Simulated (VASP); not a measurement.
# SiS2 (P-3m1) in VASP: settings compared

One crystal, SiS2, is run at these levels: PBE, LDA; tasks: single point.

Program: VASP 6.6.1. These are calculated values, not measurements. Logs are shortened: lines on timing, memory, paths and dates and some standing lists are left out, and cuts for length are marked.

### 1 Starting point

It takes space group P-3m1 (No. 164, trigonal). The conventional cell has a = 3.281 Å, b = 3.281 Å, c = 5.893 Å, α = 90.00°, β = 90.00°, γ = 120.00°. Around Si (site symmetry -3m) lie 6 S at 2.31 Å. S (site symmetry 3m) is surrounded by 3 Si at 2.31 Å.

The cell was built by a generator and needn't be a form met in nature.

### 2 Single point, PBE

File INCAR:

```
SYSTEM = SiS2
PREC = Accurate ; ENCUT = 520
EDIFF = 1E-7 ; ISMEAR = 0
SIGMA = 0.01 ; LREAL = .False.
LASPH = .True. ; NELM = 100
ALGO = Normal ; ISIF = 2
LWAVE = .False. ; LCHARG = .False.
GGA = PE ; NBANDS = 15
```

File KPOINTS:

```
regular mesh
0
Gamma
  12 12 4
  0 0 0
```

File POSCAR:

```
SiS2
1.0
    3.2811377179      0.0000000000      0.0000000000
   -1.6405688589      2.8415486170      0.0000000000
    0.0000000000      0.0000000000      5.8925371355
Si S
1 2
Direct
    0.0000000000      0.0000000000      0.0000000000
    0.3333333333      0.6666666667      0.2228893843
    0.6666666667      0.3333333333      0.7771106157
```

Potentials or basis: VASP PAW PBE potentials, release 64 (Si, S).

Started as:

```console
$ cat potpaw_PBE.64/Si/POTCAR potpaw_PBE.64/S/POTCAR > POTCAR
$ mpirun -np 1 vasp_std > vasp.out
```

OUTCAR:

```text
SYSTEM = SiS2
   PREC = Accurate
   ENCUT = 520
   EDIFF = 1E-7
   ISMEAR = 0
   LREAL = .False.
   LASPH = .True.
   NELM = 100
   ISIF = 2
   GGA = PE

 ion  position               nearest neighbor table
   1  0.000  0.000  0.000-   2 2.31   3 2.31   2 2.31   3 2.31   3 2.31   2 2.31
   2  0.333  0.667  0.223-   1 2.31   1 2.31   1 2.31
   3  0.667  0.333  0.777-   1 2.31   1 2.31   1 2.31

  LATTYP: Found a hexagonal cell.
 ALAT       =     3.2811377179
 C/A-ratio  =     1.7958822951

  Lattice vectors:

 A1 = (   3.2811377179,   0.0000000000,   0.0000000000)
 A2 = (  -1.6405688589,   2.8415486170,   0.0000000000)
 A3 = (   0.0000000000,   0.0000000000,   5.8925371355)

Analysis of symmetry for initial positions (statically):
=====================================================================
 Subroutine PRICEL returns:
 Original cell was already a primitive cell.

 Routine SETGRP: Setting up the symmetry group for a
 hexagonal supercell.

 Subroutine GETGRP returns: Found 12 space group operations
 (whereof 12 operations were pure point group operations)
 out of a pool of 24 trial point group operations.

The static configuration has the point symmetry D_3d.

Analysis of symmetry for dynamics (positions and initial velocities):
=====================================================================
 Subroutine PRICEL returns:
 Original cell was already a primitive cell.

 Routine SETGRP: Setting up the symmetry group for a
 hexagonal supercell.

 Subroutine GETGRP returns: Found 12 space group operations
 (whereof 12 operations were pure point group operations)
 out of a pool of 24 trial point group operations.

The dynamic configuration has the point symmetry D_3d.

 Subroutine INISYM returns: Found 12 space group operations
 (whereof 12 operations are pure point group operations),
 and found     1 'primitive' translations

----------------------------------------------------------------------------------------

                                     Primitive cell

  volume of cell :      54.9391

  direct lattice vectors                    reciprocal lattice vectors
     3.281137718  0.000000000  0.000000000     0.304772334  0.175960389  0.000000000
    -1.640568859  2.841548617  0.000000000     0.000000000  0.351920778  0.000000000
     0.000000000  0.000000000  5.892537135     0.000000000  0.000000000  0.169706185

  length of vectors
     3.281137718  3.281137718  5.892537135     0.351920778  0.351920778  0.169706185

  position of ions in fractional coordinates (direct lattice)
     0.000000000  0.000000000  0.000000000
     0.333333333  0.666666667  0.222889384
     0.666666667  0.333333333  0.777110616

  ion indices of the primitive-cell ions
   primitive index   ion index
                 1           1
                 2           2
                 3           3

----------------------------------------------------------------------------------------

 KPOINTS: regular mesh

Automatic generation of k-mesh.
 Grid dimensions read from file:
 generate k-points for:   12   12    4

 Generating k-lattice:

  Cartesian coordinates                     Fractional coordinates (reciprocal lattice)
     0.025397694  0.014663366  0.000000000     0.083333333 -0.000000000  0.000000000
     0.000000000  0.029326731  0.000000000     0.000000000  0.083333333  0.000000000
     0.000000000  0.000000000  0.042426546     0.000000000  0.000000000  0.250000000

  Length of vectors
     0.029326731  0.029326731  0.042426546

  Shift w.r.t. Gamma in fractional coordinates (k-lattice)
     0.000000000  0.000000000  0.000000000

 Subroutine IBZKPT returns following result:
 ===========================================

 Found     69 irreducible k-points:

 Following reciprocal coordinates:
            Coordinates               Weight
  0.000000  0.000000  0.000000      1.000000
  0.083333  0.000000  0.000000      6.000000
  0.166667  0.000000  0.000000      6.000000
  0.250000  0.000000  0.000000      6.000000
  0.333333  0.000000  0.000000      6.000000
  0.416667  0.000000  0.000000      6.000000
[... 16 lines left out ...]
  0.166667  0.000000  0.250000      6.000000
  0.000000  0.166667  0.250000      6.000000
 [... further k-points ...]
   k-points           NKPTS =     69   k-points in BZ     NKDIM =     69   number of bands    NBANDS=     15
   number of dos      NEDOS =    301   number of ions     NIONS =      3
   total plane-waves  NPLWV =  27648
   dimension x,y,z NGX =    24 NGY =   24 NGZ =   48
   dimension x,y,z NGXF=    48 NGYF=   48 NGZF=   96
   ions per type =               1   2
   NGX,Y,Z   is equivalent  to a cutoff of  12.16, 12.16, 13.54 a.u.
   NGXF,Y,Z  is equivalent  to a cutoff of  24.32, 24.32, 27.08 a.u.
 SYSTEM =  SiS2
   PREC   = accura    normal or accurate (medium, high low for compatibility)
   ISTART =      0    job   : 0-new  1-cont  2-samecut
   ICHARG =      2    charge: 1-file 2-atom 10-const
   ISPIN  =      1    spin polarized calculation?
   LNONCOLLINEAR =      F non collinear calculations
   LSORBIT =      F    spin-orbit coupling
   LASPH  =      T    aspherical Exc in radial PAW
   ENCUT  =  520.0 eV  38.22 Ry    6.18 a.u.   6.10  6.10 10.96*2*pi/ulx,y,z
   NELM   =    100;   NELMIN=  2; NELMDL= -5     # of ELM steps
   EDIFF  = 0.1E-06   stopping-criterion for ELM
   LREAL  =      F    real-space projection
   EDIFFG = 0.1E-05   stopping-criterion for IOM
   NSW    =      0    number of steps for IOM
   IBRION =     -1    ionic relax: 0-MD 1-quasi-New 2-CG
   NFREE  =      0    steps in history (QN), initial steepest desc. (CG)
   ISIF   =      2    stress and relaxation
   ISYM   =      2    0-nonsym 1-usesym 2-fastsym
   POTIM  = 0.5000    time-step for ionic-motion
   TEBEG  =    0.0;   TEEND  =   0.0 temperature during run
   PSTRESS=    0.0 pullay stress
   NELECT =      16.0000    total number of electrons
   NUPDOWN=      -1.0000    fix difference up-down
   EMIN   =  10.00;   EMAX   =-10.00  energy-range for DOS
   EFERMI =   0.00;   METHOD = LEGACY
   ISMEAR =     0;   SIGMA  =   0.01  broadening in eV -4-tet -1-fermi 0-gaus
   EFERMI_NEDOS =   21; number of points for ismear=-14 and -15
   IALGO  =     38    algorithm
   IMIX   =      4    mixing-type and parameters
     AMIX     =   0.40;   BMIX     =  1.00
     AMIX_MAG =   1.60;   BMIX_MAG =  1.00
  volume/ion in A,a.u.               =      18.31       123.58
  Fermi-wavevector in a.u.,A,eV,Ry     =   1.085144  2.050626 16.021382  1.177538
  Thomas-Fermi vector in A             =   2.221251
   LORBIT       =      0    0 simple, 1 ext, 2 COOP (PROOUT), +10 PAW based schemes
   GGA     = PE    functional components
   LHFCALC =     F    Hartree Fock is set to
   AEXX    =    0.0000 exact exchange contribution
   IVDW    =     0    specifies the selected vdW correction
   LEPSILON=     F    determine dielectric tensor
   LRPA    =     F    only Hartree local field effects (RPA)
 non-spin polarized calculation
 Gauss-broadening in eV      SIGMA  =   0.01
  energy-cutoff  :      520.00
  volume of cell :       54.94
 maximum number of plane-waves:      1506
   NGX = 13   NGY = 13   NGZ = 21

 number of electron      15.9999996 magnetization

 Free energy of the ion-electron system (eV)
  ---------------------------------------------------
  ext. energy  EPLUGINS =         0.00000000
  ---------------------------------------------------
  free energy    TOTEN  =       -15.28630408 eV

  energy without entropy =      -15.28630408  energy(sigma->0) =      -15.28630408

 E-fermi :   5.0608     XC(G=0):  -9.7455

 val. band max:        4.9710168531   @ k =   0.1667   0.0000   0.0000
 cond. band min:       6.3643174790   @ k =   0.5000   0.0000   0.2500
 fundamental gap:      1.3933006259
 Fermi energy:         5.0607640569

 k-point     1 :       0.0000    0.0000    0.0000
  band No.  band energies     occupation
      1     -10.4349      2.00000
      2      -7.6229      2.00000
      3      -1.0462      2.00000
      4       4.4638      2.00000
      5       4.4638      2.00000
      6       4.5723      2.00000
      7       4.5723      2.00000
      8       4.8159      2.00000
      9       8.8100      0.00000
     10       9.5344      0.00000
     11      10.2728      0.00000
     12      10.2728      0.00000
     13      12.2749      0.00000
     14      13.4259      0.00000
     15      13.4259      0.00000

 k-point     2 :       0.0833    0.0000    0.0000
  band No.  band energies     occupation
      1     -10.3302      2.00000
      2      -7.5510      2.00000
      3      -0.9773      2.00000
      4       3.4162      2.00000
      5       3.9230      2.00000
      6       4.3384      2.00000
      7       4.8149      2.00000
      8       4.8986      2.00000
      9       9.1856      0.00000
     10       9.9178      0.00000
     11      10.3852      0.00000
     12      10.4624      0.00000
     13      12.5185      0.00000
     14      13.0814      0.00000
     15      13.6886      0.00000

 k-point     3 :       0.1667    0.0000    0.0000
  band No.  band energies     occupation
      1     -10.0200      2.00000
      2      -7.3480      2.00000
      3      -0.8111      2.00000
      4       1.8111      2.00000
      5       3.2819      2.00000
      6       3.3632      2.00000
      7       4.7827      2.00000
      8       4.9710      2.00000
      9       8.7172      0.00000
     10      10.5138      0.00000
     11      10.9684      0.00000
     12      11.5346      0.00000
     13      12.3669      0.00000
     14      13.3769      0.00000
     15      14.2990      0.00000

 k-point     4 :       0.2500    0.0000    0.0000
  band No.  band energies     occupation
      1      -9.5175      2.00000
      2      -7.0611      2.00000
      3      -0.8381      2.00000
      4       0.4707      2.00000
      5       2.2964      2.00000
      6       2.7086      2.00000
      7       4.6671      2.00000
      8       4.8285      2.00000
      9       7.8385      0.00000
     10      10.6609      0.00000
     11      11.4909      0.00000
     12      11.6072      0.00000
     13      12.5415      0.00000
     14      14.3989      0.00000
     15      15.0846      0.00000
[... 307 lines left out ...]
 k-point    22 :       0.0000    0.0833    0.2500
  band No.  band energies     occupation
      1     -10.2915      2.00000
      2      -7.6712      2.00000
      3      -0.5369      2.00000
      4       3.4538      2.00000
      5       3.8637      2.00000
      6       3.9512      2.00000
      7       4.4383      2.00000
      8       4.8636      2.00000
      9       9.2284      0.00000
     10      10.0155      0.00000
     11      10.4515      0.00000
     12      10.5285      0.00000
     13      12.6800      0.00000
     14      13.4560      0.00000
     15      13.5737      0.00000

 k-point    23 :       0.1667    0.0000    0.2500
  band No.  band energies     occupation
      1      -9.9814      2.00000
      2      -7.4622      2.00000
      3      -0.4100      2.00000
      4       1.7629      2.00000
      5       3.2990      2.00000
      6       3.3453      2.00000
      7       4.1941      2.00000
      8       4.9472      2.00000
      9       8.7549      0.00000
     10      10.6223      0.00000
     11      10.8704      0.00000
     12      11.4043      0.00000
     13      12.6570      0.00000
     14      13.5245      0.00000
     15      14.3820      0.00000

 k-point    24 :       0.0000    0.1667    0.2500
  band No.  band energies     occupation
      1      -9.9817      2.00000
      2      -7.4609      2.00000
      3      -0.4580      2.00000
      4       1.9289      2.00000
      5       3.2770      2.00000
      6       3.3115      2.00000
      7       4.1234      2.00000
      8       4.9145      2.00000
      9       8.5697      0.00000
     10      10.8038      0.00000
     11      11.0474      0.00000
     12      11.8636      0.00000
     13      12.1630      0.00000
     14      13.6850      0.00000
     15      14.1936      0.00000

 [... further k-points ...]

------------------------ aborting loop because EDIFF is reached ----------------------------------------

  FORCE on cell =-STRESS in cart. coord.  units (eV):
  Direction    XX          YY          ZZ          XY          YZ          ZX
  --------------------------------------------------------------------------------------
  -------------------------------------------------------------------------------------
  Total        0.6615594      0.6615594      0.9950966      0.0000000      0.0000000      0.0000000
  in kB       19.2929019     19.2929019     29.0197689      0.0000000      0.0000000      0.0000000
  external PRESSURE =      22.5351909 kB  Pullay stress =       0.0000000 kB

 VOLUME and BASIS-vectors are now :
 -----------------------------------------------------------------------------
  energy-cutoff  :      520.00
  volume of cell :       54.94
      direct lattice vectors                 reciprocal lattice vectors
     3.281137718  0.000000000  0.000000000     0.304772334  0.175960389  0.000000000
    -1.640568859  2.841548617  0.000000000     0.000000000  0.351920778  0.000000000
     0.000000000  0.000000000  5.892537135     0.000000000  0.000000000  0.169706185

 POSITION                                       TOTAL-FORCE (eV/Angst)
 -----------------------------------------------------------------------------------
      0.00000      0.00000      0.00000         0.000000     -0.000000      0.000000
     -0.00000      1.89437      1.31338         0.000000      0.000000      0.126124
      1.64057      0.94718      4.57915        -0.000000     -0.000000     -0.126124
 -----------------------------------------------------------------------------------
    total drift:                               -0.000000      0.000000     -0.000000

  FREE ENERGIE OF THE ION-ELECTRON SYSTEM (eV)
  ---------------------------------------------------
  free  energy   TOTEN  =       -15.2863040750 eV

  energy  without entropy=      -15.2863040750  energy(sigma->0) =      -15.28630408
```

Run time: 72 s. Hardware: 1 thread of AMD EPYC 7R43 (Zen 3), shared host; peak memory 0.16 GiB.

Results:

- Free energy: -15.2863 eV
- Pressure: 2.3 GPa
- Largest force: 0.126 eV/Å
- Band gap on the k mesh: 1.39 eV, indirect (least direct gap 1.96 eV)

Forces on the atoms (eV/Å):
```
Si   0.000  0.000  0.000
S    0.000  0.000  0.126
S    0.000  0.000 -0.126
```

Stress tensor (GPa, compression positive):
```
1.93 0.00 0.00
0.00 1.93 0.00
0.00 0.00 2.90
```

Caveat: this functional lacks dispersion, which binds the layers, so the pressure and a relaxed spacing across them are unreliable.

### 3 Single point, PBE

File INCAR:

```
ALGO = Fast
EDIFF = 1E-6
ENCUT = 520
GGA = PE
ISIF = 2
ISMEAR = 0
LASPH = T
LCHARG = F
LREAL = F
LWAVE = F
NBANDS = 15
NELM = 80
PREC = Accurate
SIGMA = 0.01
```

File KPOINTS:

```
k-points
0
Gamma
  12 12 4
```

POSCAR is that of step 2.

Potentials or basis: VASP PAW PBE potentials, release 64 (Si, S).

Started as:

```console
$ cat potpaw_PBE.64/Si/POTCAR potpaw_PBE.64/S/POTCAR > POTCAR
$ mpirun -np 1 vasp_std > vasp.out
```

Wall time 68 s (1 thread of AMD EPYC 7R43 (Zen 3), shared host); peak memory 0.15 GiB.

Results (log left out):

| Item | Value |
| --- | --- |
| Free energy | -15.2863 eV |
| Pressure | 2.3 GPa |
| Largest force | 0.124 eV/Å |
| Band gap on the k mesh | 1.39 eV, indirect (least direct gap 1.96 eV) |

Forces in eV/Å, atoms in the order of the input:
```
Si   0.000  0.000  0.000
S    0.000  0.000  0.124
S    0.000  0.000 -0.124
```

Stress tensor (GPa, compression positive):
```
1.93 0.00 0.00
0.00 1.93 0.00
0.00 0.00 2.90
```

Levels at points of the mesh, in eV from the valence-band top:
```
           k point  band 4  band 5  band 6  band 7  band 8  band 9  band 10  band 11  band 12  band 13
(0.00, 0.00, 0.00)   -0.51   -0.51   -0.40   -0.40   -0.16    3.84     4.56     5.30     5.30     7.30
(0.50, 0.00, 0.00)   -5.71   -3.07   -2.97   -1.25   -0.56    1.40     5.02     5.60     6.75     8.15
(0.00, 0.00, 0.50)   -2.00   -0.46   -0.46   -0.42   -0.42    4.31     4.61     5.15     5.15     8.29
(0.50, 0.00, 0.50)   -5.95   -3.01   -2.25   -1.10   -0.71    1.50     5.20     5.22     5.78     7.33
```

Caveat: this functional lacks dispersion, which binds the layers, so the pressure and a relaxed spacing across them are unreliable. A k mesh can miss the band edges.

(Part 1 of 2 ends here.)
